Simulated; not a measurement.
# TlBiSe2: the cost of one run

Program: an electronic-structure code. PAW datasets, plane waves. Spin-unpolarised throughout; all numbers are computed.

**1. The structure to begin with**

The unstrained cell was relaxed with r2SCAN+rVV10; in each strained cell the atoms were relaxed again with r2SCAN+rVV10. Names of k-points are those of the unstrained zone, where strain can split equivalent points. First state: no strain.

Space group R-3m (No. 166), trigonal; conventional cell a = 4.251 Å, c = 22.555 Å, 29.42 Å³ an atom. Tl has 6 Se at 3.24 Å; Bi has 6 Se at 2.96 Å; Se has 3 Bi at 2.96 Å and 3 Tl at 3.24 Å.

Structure file:

```
Tl Bi Se
1.0
     2.12553    1.22718    7.51847
    -2.12553    1.22718    7.51847
     0.00000   -2.45435    7.51847
Tl Bi Se
1 1 2
Direct
  0.50000 0.50000 0.50000
  0.00000 0.00000 0.00000
  0.73979 0.73979 0.73979
  0.26021 0.26021 0.26021
```

**2. No strain: PBE**

The input, input.yaml:

```yaml
crystal:
  lattice:
    - [2.1255323905, 1.2271766979, 7.5184747253]
    - [-2.1255323905, 1.2271766979, 7.5184747253]
    - [0.0, -2.4543533957, 7.5184747253]
  atoms:
    - { symbol: Tl, position: [0.5, 0.5, 0.5] }
    - { symbol: Bi, position: [0.0, 0.0, 0.0] }
    - { symbol: Se, position: [0.7397887376, 0.7397887376, 0.7397887376] }
    - { symbol: Se, position: [0.2602112624, 0.2602112624, 0.2602112624] }
kpoints:
  mp_grid: { grid: [8, 8, 8] }
  band_path:
    path:
      - [0.0, 0.0, 0.0]
      - [0.5, 0.5, 0.5]
      - [0.8155724953, 0.1844275047, 0.5]
      - [0.5, -0.1844275047, 0.1844275047]
      - [0.5, 0.0, 0.0]
      - [0.3422137523, -0.3422137523, 0.0]
      - [0.6577862477, 0.0, 0.3422137523]
      - [0.5, 0.0, 0.5]
    npoints: 1
hamiltonian:
  xc: pbe
scf:
  occupations: { method: fermi_dirac, width: 0.02 }
  n_extra_bands: 5
output:
  forces: true
  stress: true
  eigenvalues: true
```

The run is started by

```
dft run input.yaml --threads 4 --pin off --max-ram 4608MiB --backend cpu --events-out ev --progress --plain --runs-dir out
```

Q: Estimate wall time and peak memory on 4 threads of Arm Neoverse V1, shared host.

About 4.7 s, with a peak of 0.56 GiB.
